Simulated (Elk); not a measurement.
Band table of a virtual crystal with nuclear charges 75.16

```
cell (Å)
  0.0000 1.8696 1.8696
  1.8696 0.0000 1.8696
  1.8696 1.8696 0.0000
atom  nuclear charge  fractional position
  1  75.16  0.0000 0.0000 0.0000
```

This is a prototype cell at a chosen volume, and whether it is the ground state is a separate question.

Level of theory: DFT with PBE, scalar-relativistic, in Elk 11.2.3 (with local patches); a Γ-centred 18×18×18 k mesh, Fermi–Dirac smearing of 0.082 eV, R·Kmax = 7.5, lmax = 8, sphere radii Z=75.16 2.31 bohr, no spin polarisation. all-electron APW+lo with Dirac cores.

This run: fcc structure.

Fractional nuclear charges stand for the mean of neighbouring elements (virtual-crystal approximation).

Spin–orbit coupling is left out of the bands (the Dirac cores keep it), which matters for the heavy atoms. Elk's basis wasn't converged run by run.

Path points, in fractions of the reciprocal vectors: Γ (0.000, 0.000, 0.000), X (0.500, 0.000, 0.500), U (0.625, 0.250, 0.625), K (0.375, 0.375, 0.750), L (0.500, 0.500, 0.500), W (0.500, 0.250, 0.750). The distance column jumps between branches of the path. Levels in eV from the Fermi level; bands 12 to 17, counted from the lowest band of the run. The gap is zero.

```
# k(1/Å) point b12 b13 b14 b15 b16 b17
0.000 Γ -11.03 -2.47 -2.47 -2.47 1.29 1.29
0.240 - -10.67 -2.82 -2.24 -2.24 0.86 1.42
0.480 - -9.64 -3.68 -1.57 -1.57 -0.24 1.76
0.720 - -8.27 -4.72 -1.36 -0.47 -0.47 2.30
0.960 - -7.33 -5.70 -1.49 0.97 0.97 2.95
1.200 - -7.42 -6.47 0.03 2.67 2.67 3.59
1.440 - -7.85 -6.94 2.18 4.11 4.38 4.38
1.680 X -8.05 -7.11 3.29 4.29 5.23 5.23
1.878 - -7.84 -6.91 1.99 3.79 5.07 6.73
2.076 - -7.37 -6.28 0.24 2.66 4.59 9.00
2.274 U -6.77 -5.34 -1.29 1.45 3.82 8.37
3.303 K -6.77 -5.34 -1.29 1.45 3.82 8.37
3.526 - -5.99 -4.43 -2.65 0.32 2.79 7.42
3.749 - -5.38 -4.09 -3.58 -0.42 1.67 7.15
3.972 - -5.89 -4.08 -3.45 -0.77 0.54 6.01
4.195 - -7.16 -4.13 -2.56 -0.67 -0.47 4.02
4.417 - -8.58 -3.81 -1.92 -1.31 -0.20 2.30
4.640 - -9.84 -3.24 -1.95 -1.91 0.43 1.44
4.863 - -10.72 -2.70 -2.33 -2.28 1.04 1.29
5.086 Γ -11.03 -2.47 -2.47 -2.47 1.29 1.29
5.328 - -10.66 -2.72 -2.30 -2.30 1.15 1.15
5.571 - -9.67 -3.20 -1.96 -1.96 0.97 0.97
5.813 - -8.52 -3.29 -1.92 -1.92 1.42 1.42
6.056 - -7.92 -2.27 -2.24 -2.24 2.57 2.57
6.298 - -7.86 -2.58 -2.58 -0.54 3.78 3.78
6.541 L -7.90 -2.71 -2.71 0.39 4.32 4.32
6.739 - -7.66 -3.01 -2.49 -0.15 4.24 5.03
6.937 - -6.98 -3.76 -1.85 -1.19 4.02 6.54
7.135 - -6.04 -4.61 -2.24 -0.87 3.72 8.24
7.333 - -5.31 -5.04 -3.08 0.02 3.79 9.91
7.531 - -5.77 -4.19 -3.63 0.14 4.64 10.26
7.729 W -5.93 -3.82 -3.82 -0.03 5.21 11.55
7.939 - -6.37 -5.21 -2.13 0.70 5.24 10.54
8.149 - -7.18 -6.25 -0.21 2.24 5.23 8.73
8.359 - -7.81 -6.90 1.82 3.68 5.23 6.70
8.569 X -8.05 -7.11 3.29 4.29 5.23 5.23
```

Run time: the Elk run behind this took 32 s of wall time on one thread of Arm Neoverse V1. The command was `OMP_NUM_THREADS=1 elk`. The host was shared with other jobs.
